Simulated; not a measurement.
## Equation of state of iron, simple cubic

Method: DFT, RPBE, plane waves (420 eV) with PAW, scalar-relativistic. The PAW files were generated under PBE, with cores re-solved for the functional.

The cell is scaled uniformly from the relaxed one, with fractional coordinates and shape fixed. Energies are extrapolated to zero smearing, pressures are those at the given smearing. Magnetic state: antiferromagnetic. It is not the lowest magnetic state of this structure.

| V (Å³/atom) | E − E₀ (meV/atom) | P (GPa) | sphere moment (μB) |
| --- | --- | --- | --- |
| 12.507 | 71.1 | 12.76 | 1.94 |
| 13.075 | 30.7 | 8.46 | 2.15 |
| 13.644 | 7.5 | 4.00 | 2.29 |
| 14.212 | -0.1 | 0.10 | 2.39 |
| 14.781 | 5.2 | -3.14 | 2.49 |
| 15.349 | 21.0 | -5.78 | 2.57 |
| 15.918 | 45.5 | -7.92 | 2.64 |

Task: Fit a third-order Birch-Murnaghan equation.

Result: V₀ = 14.25 Å³/atom, B₀ = 88 GPa, B₀′ = 3.3.

Cost: 7 timed runs behind this (RPBE equation of state; inputs of 2 atoms) needed 2.4 to 4.5 s of wall time each (median 3 s), on 2 threads (processor not recorded). The program was a development build.
